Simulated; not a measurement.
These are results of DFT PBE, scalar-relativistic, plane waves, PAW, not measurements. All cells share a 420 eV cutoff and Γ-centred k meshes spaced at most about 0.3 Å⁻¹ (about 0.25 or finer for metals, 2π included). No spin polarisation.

All energies are static (0 K, no zero-point motion).

Compare these two cells of TiAsS3, each relaxed at this level.

A. Space group P4mm (No. 99), tetragonal, a = 4.630 Å, c = 5.857 Å. Ti has 1 S at 2.10 Å and 4 S at 2.47 Å; As is surrounded by 4 S at 2.51 Å; around S on a site of symmetry 2mm lie 2 Ti at 2.47 Å and 2 As at 2.51 Å; S on a site of symmetry 4mm has 1 Ti at 2.10 Å.

B. Space group R-3 (No. 148), trigonal, a = 6.401 Å, c = 19.521 Å. Ti is surrounded by 3 S at 2.37 Å and 3 S at 2.57 Å; As has 3 S at 2.46 Å and 1 As at 2.58 Å; S has 1 Ti at 2.37 Å, 1 As at 2.46 Å and 1 Ti at 2.57 Å.

Question: Which would you expect to be lower, and how large is the difference?

Answer: B is lower, by 141 meV/atom. A has space group P4mm (No. 99), 25.1 Å³/atom and no gap on its mesh; B has space group R-3 (No. 148), 23.1 Å³/atom and a gap of 0.34 eV. Counting S atoms around As and Ti (those within 1.25 times the shortest such distance or 1.15 times the sum of covalent radii, 1.27 where that leaves under three; a plus sign parts nearer from farther groups), A has Ti 1+4, As 4 and B has Ti 6, As 3. B holds As–As pairs (shortest 2.58 Å); in A the shortest As–As distance is 4.63 Å. Both come from invented guesses. The lowest form computed isn't among them: it has space group C2/m (No. 12), 24.5 Å³/atom and lies 49 meV/atom below the best shown.

Weakly bound directions are ill-defined at this level, which has no dispersion term (P4mm, R-3), and this can change margins and order among such cells. Kohn–Sham gaps at this level usually fall short of measured ones. In P4mm an odd number of electrons in the primitive cell allows no gap without spin; a larger cell or a magnetic state could open one. Cells relaxed within their symmetry can be saddle points. Some candidate types were left out of the draw beforehand, so a known form may be missing.
